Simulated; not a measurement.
The calculation used an electronic-structure code, DFT PBE, scalar-relativistic, plane waves, PAW. Several structures of Ca3Sc were relaxed, and the powder pattern of one of them was computed from 10° to 70° in 2θ (λ = 1.5406 Å; lines under 1 % are left out).

Cu Kα1 powder pattern (kinematic, no thermal factors).
| 2θ (°) | relative intensity |
| --- | --- |
| 30.36 | 100 |
| 43.47 | 17 |
| 53.94 | 34 |
| 63.16 | 10 |

**Question.** Which structure gives it?
A.

Space group Fm-3m (No. 225). a = 8.321 Å, b = 8.321 Å, c = 8.321 Å, α = 90.00°, β = 90.00°, γ = 90.00°
| atom | site | symmetry | x | y | z |
| --- | --- | --- | --- | --- | --- |
| Ca | 4b | m-3m | 0.5000 | 0.0000 | 0.0000 |
| Ca | 8c | -43m | 0.2500 | 0.7500 | 0.7500 |
| Sc | 4a | m-3m | 0.0000 | 0.0000 | 0.0000 |

B.

Space group P6_3/mmc (No. 194). a = 7.451 Å, b = 7.451 Å, c = 6.103 Å, α = 90.00°, β = 90.00°, γ = 120.00°
| atom | site | symmetry | x | y | z |
| --- | --- | --- | --- | --- | --- |
| Ca | 6h | mm2 | 0.8282 | 0.6563 | 0.2500 |
| Sc | 2c | -6m2 | 0.3333 | 0.6667 | 0.2500 |

C.

Space group Pm-3m (No. 221). a = 5.284 Å, b = 5.284 Å, c = 5.284 Å, α = 90.00°, β = 90.00°, γ = 90.00°
```json
{"atom": "Ca", "site": "3c", "symmetry": "4/mm.m", "x": "0.0000", "y": "0.5000", "z": "0.5000"}
{"atom": "Sc", "site": "1a", "symmetry": "m-3m", "x": "0.0000", "y": "0.0000", "z": "0.0000"}
```

**Answer.** A. Its strongest line, at 2θ = 30.36°, has d = λ/(2 sin θ) = 2.942 Å and is the (2 2 0) reflection of the conventional Fm-3m cell with a = 8.321 Å. The others have their strongest lines at 31.3° (B); 29.2° (C).

The cells needn't be stable.
